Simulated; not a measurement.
All numbers below come from DFT PBE, scalar-relativistic, plane waves, PAW. Settings: cutoff 420 eV, Γ-centred meshes spaced at most about 0.3 Å⁻¹, and about 0.25 Å⁻¹ or finer for metals (2π included), Gaussian smearing. No spin polarisation.

All energies are static (0 K, no zero-point motion).

Two forms of Hf₅Br were relaxed alike.

A.

```
Hf Br
1.0
     5.73964    0.00000    0.00000
    -2.86982    4.97068    0.00000
     0.00000    0.00000    8.24615
Hf Br
5 1
Direct
  0.50000 0.00000 0.50000
  0.00000 0.50000 0.50000
  0.50000 0.50000 0.50000
  0.00000 0.00000 0.32549
  0.00000 0.00000 0.67451
  0.00000 0.00000 0.00000
```

B.

```
Hf Br
1.0
     5.99381    0.00000    0.00000
    -2.99690    5.19079    0.00000
     0.00000    0.00000    4.99314
Hf Br
5 1
Direct
  0.33333 0.66667 0.00000
  0.66667 0.33333 0.00000
  0.50000 0.00000 0.50000
  0.50000 0.50000 0.50000
  0.00000 0.50000 0.50000
  0.00000 0.00000 0.00000
```

**Question.** Which is lower in energy, and by how much?

**Answer.** A is lower, by 58 meV/atom. A has space group P6/mmm (No. 191), 39.2 Å³/atom and no gap on its mesh; B has space group P6/mmm (No. 191), 25.9 Å³/atom and no gap. Counting Hf atoms around Br (those within 1.25 times the shortest such distance or 1.15 times the sum of covalent radii, 1.27 where that leaves under three; a plus sign parts nearer from farther groups), A has Br 2 and B has Br 6+12. The lower one is the more open, so pressure narrows the difference. Even the lower one lies +0.73 eV/atom against the reference forms of the elements (uncorrected), so neither is stable at this level. Both come from invented guesses. The lowest form computed isn't among them: it has space group P-62m (No. 189), 22.2 Å³/atom and lies 0.51 eV/atom below the best shown.

Spin–orbit coupling, which can matter for Hf, is left out. A magnetic state wasn't ruled out in cells without spin, among them P6/mmm at 39.2 Å³/atom, P6/mmm at 25.9 Å³/atom. Cells relaxed within their symmetry can be saddle points. Some structure types and database cells were kept out of the candidates from the start, so a known form may be missing.
